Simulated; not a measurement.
Molecular dynamics on a 2×2×1 supercell (16 atoms) of Cd2SeO (ordering on zincblende), relaxed with r2SCAN. Forces come from PBEsol: Langevin thermostat and barostat (NPT), 800 K, steps of 3 fs. Classical nuclei, no spin polarisation; a few dozen steps show the first response, not equilibrium. The structure comes from a prototype and may be hypothetical.

```yaml
crystal:
  lattice:
    - [8.03388145, 0.0, 0.0]
    - [0.0, 8.03388145, 0.0]
    - [0.0, 0.0, 5.361094123]
  atoms:
    - { symbol: O, position: [0.0, 0.0, 0.0] }
    - { symbol: Cd, position: [0.0, 0.25, 0.8125683485] }
    - { symbol: Se, position: [0.25, 0.25, 0.5] }
    - { symbol: Cd, position: [0.25, 0.0, 0.1874316515] }
    - { symbol: O, position: [0.0, 0.5, 0.0] }
    - { symbol: Cd, position: [0.0, 0.75, 0.8125683485] }
    - { symbol: Se, position: [0.25, 0.75, 0.5] }
    - { symbol: Cd, position: [0.25, 0.5, 0.1874316515] }
    - { symbol: O, position: [0.5, 0.0, 0.0] }
    - { symbol: Cd, position: [0.5, 0.25, 0.8125683485] }
    - { symbol: Se, position: [0.75, 0.25, 0.5] }
    - { symbol: Cd, position: [0.75, 0.0, 0.1874316515] }
    - { symbol: O, position: [0.5, 0.5, 0.0] }
    - { symbol: Cd, position: [0.5, 0.75, 0.8125683485] }
    - { symbol: Se, position: [0.75, 0.75, 0.5] }
    - { symbol: Cd, position: [0.75, 0.5, 0.1874316515] }
kpoints:
  mp_grid: { grid: [2, 2, 2] }
hamiltonian:
  xc: pbesol
scf:
  occupations: { method: fermi_dirac, width: 0.069 }
md:
  ensemble: npt_langevin
  temperature: 800
  timestep: 3.0
  n_steps: 30
  initial_velocities: maxwell_boltzmann
  seed: 2829
```

Command: `dft run input.yaml --threads 4 --pin off --max-ram 3686MiB --backend cpu --events-out ev --progress --plain --runs-dir out`.

Question: It ran on 4 threads of Arm Neoverse V1, on a shared host, load about 1.0 per core. About how long did it take, and how much host memory at the peak?

Answer: About 3.8 min, with a peak of 1.6 GiB.

```csv
step,t (fs),T (K),free energy F from step 0 (meV/atom),kinetic energy (meV/atom),pressure (GPa),volume (Å³/atom),largest force (eV/Å)
0,0,750,0.0,96.9,-0.70,21.63,0.05
1,3,748,1.4,96.7,-0.65,21.62,0.37
2,6,724,5.4,93.6,-0.53,21.61,0.73
3,9,685,11.7,88.5,-0.38,21.61,1.10
4,12,659,19.0,85.2,-0.20,21.60,1.41
5,15,601,26.6,77.7,-0.06,21.60,1.58
6,18,531,34.0,68.6,0.04,21.60,1.59
7,21,505,40.8,65.3,0.16,21.61,1.50
8,24,461,46.3,59.6,0.22,21.61,1.49
9,27,489,50.2,63.2,0.30,21.61,1.71
10,30,430,53.7,55.6,0.29,21.62,1.89
11,33,424,57.1,54.7,0.29,21.64,2.06
12,36,367,60.3,47.5,0.25,21.65,2.19
13,39,373,62.3,48.2,0.20,21.67,2.28
14,42,410,63.7,53.0,0.16,21.69,2.31
15,45,424,65.0,54.8,0.14,21.70,2.32
16,48,431,66.3,55.8,0.13,21.71,2.31
17,51,472,66.9,61.0,0.12,21.72,2.24
18,54,524,66.3,67.7,0.07,21.73,2.14
19,57,609,65.1,78.7,0.01,21.75,2.11
20,60,586,63.9,75.8,-0.13,21.77,2.14
21,63,620,63.0,80.2,-0.22,21.78,2.17
22,66,664,62.5,85.8,-0.30,21.79,2.18
23,69,648,62.1,83.8,-0.45,21.82,2.12
24,72,654,62.0,84.5,-0.60,21.84,2.00
25,75,607,61.7,78.4,-0.78,21.87,1.84
26,78,551,61.3,71.2,-0.97,21.90,1.89
27,81,643,60.2,83.1,-1.09,21.93,1.96
28,84,694,57.9,89.7,-1.24,21.96,1.90
29,87,700,56.1,90.5,-1.38,21.99,1.74
30,90,740,55.4,95.7,-1.46,22.00,1.55
```

The temperature starts at 750 K, is lowest at step 12 (367 K, 36 fs) and ends at 740 K. The atoms start on their lattice sites with kinetic energy alone, so much of it first passes into potential energy.

Positions (Å) and forces (eV/Å) at step 30:
```
cell (Å): 8.080 0.000 0.000; 0.000 8.080 0.000; 0.000 0.000 5.392
O   -0.073   0.042  -0.098     0.081   0.236   0.665
Cd  -0.129   2.144   4.460     0.069   0.126  -0.232
Se   1.989   1.821   2.830    -0.696  -0.123  -0.282
Cd   1.929  -0.097   0.992     0.184  -0.146   0.084
O    0.223   4.165   0.192    -1.183  -0.293  -0.954
Cd  -0.030   6.185   4.365     0.725  -0.509   0.313
Se   2.080   5.930   2.814    -0.329   0.394  -0.665
Cd   2.060   3.834   1.206     0.576   0.226   0.032
O    4.111  -0.050  -0.025    -1.007  -0.174  -0.345
Cd   4.050   1.932   4.235     0.643   0.208   0.573
Se   6.047   2.071   2.486     0.295  -0.675   0.658
Cd   5.923  -0.195   1.006     0.889   0.308   0.644
O    4.054   3.932   0.108    -0.140   0.060  -0.613
Cd   4.062   5.953   4.357     0.390  -0.072   0.256
Se   6.209   5.835   2.703    -0.813   0.789   0.189
Cd   6.080   4.095   0.879     0.315  -0.353  -0.323
```
